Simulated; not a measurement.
**A free layer of CdS**

One table from this session's results is given with a row withheld; the runs are named, their logs left out.

Method: DFT PBE+D3(BJ), scalar-relativistic, plane waves, PAW.

### The structure to begin with

It takes space group P3m1 (No. 156, trigonal). The conventional cell has a = 4.231 Å, b = 4.231 Å, c = 28.000 Å, α = 90.00°, β = 90.00°, γ = 120.00°. Cd (site symmetry 3m) has 3 S at 2.44 Å as nearest neighbours. Around S (site symmetry 3m) lie 3 Cd at 2.44 Å.

Structure file:

```xyz
2
Lattice="4.2309 0.0000 0.0000 -2.1154 3.6640 0.0000 0.0000 0.0000 28.0000" Properties=species:S:1:pos:R:3 pbc="T T T"
Cd    0.0000    2.4427   14.0028
S     2.1154    1.2213   13.9972
```

The sheet was relaxed beforehand at this level: -9157.5920 eV a cell, gap on the mesh 1.66 eV, ionisation potential 5.74 eV (top face), 5.75 eV (bottom face), electron affinity 4.07 eV (top face), 4.09 eV (bottom face).

Set-up of the first run:

Contents of input.yaml:

```yaml
crystal:
  lattice:
    - [4.3154853266, 0.0, 0.0]
    - [-2.1577426633, 3.7373199225, 0.0]
    - [0.0, 0.0, 28.0]
  atoms:
    - { symbol: Cd, position: [0.3333333333, 0.6666666667, 0.5001013074] }
    - { symbol: S, position: [0.6666666667, 0.3333333333, 0.4998986926] }
  periodic: [true, true, false]
basis:
  ecutwfc: 420
kpoints:
  mp_grid: { grid: [9, 9, 1] }
  band_path:
    path:
      - [0, 0, 0]
      - [0.5, 0, 0]
      - [0.333333333333, 0.333333333333, 0]
      - [0, 0, 0]
    npoints: 8
hamiltonian:
  xc: pbe
  dispersion: d3bj
scf:
  occupations: { method: gaussian, width: 0.02 }
output:
  forces: true
  stress: true
  eigenvalues: true
relax:
  adjacent_minimum: "off"
  f_tol: 0.01
  max_steps: 40
```

Among the steps run: Biaxial strain: +2 %; -2 % Biaxial strain; +4 % Biaxial strain; Biaxial strain: -4 %; +7 % Biaxial strain.

One table of the session follows, with a row left open; its other results are not shown here.

It belongs to the step «The sheet under biaxial strain». 

| strain (%) | energy (meV/cell) | thickness (Å) |
| --- | --- | --- |
| -4 | 109.3 | 0.433 |
| -2 | 30.6 | 0.186 |
| 0 | 0.0 | 0.006 |
| +2 | 27.4 | 0.006 |
| +4 | ? | ? |
| +7 | 283.3 | 0.006 |

Q: Estimate the row for strain (%) = +4 from the others.

Worked estimate for «energy (meV/cell)». A straight line through the neighbours (2, 27.4) and (7, 283.3) gives 27.4 + (283.3 − 27.4) × (4 − 2) / (7 − 2) = 129.8; a parabola fitted to 3 rows on both sides gives 97.6.

As computed: energy (meV/cell): 102.3; thickness (Å): 0.006. In «energy (meV/cell)» the line misses by +27.5 and the parabola by -4.7.

Limits of these values: Warnings in the runs' records: stress scf threshold loose.

Timing: 8 of the runs behind this (inputs of 2 atoms) took 14 to 44 s of wall time each (median 30 s), on one thread (processor not recorded). Among them: PBE+D3(BJ) relaxation (5 runs), 14 to 44 s each; PBE+D3(BJ) cell relaxation, 36 s; PBE+D3(BJ) single point, 44 s. Each time covers all that its run computed. The program was a development build.
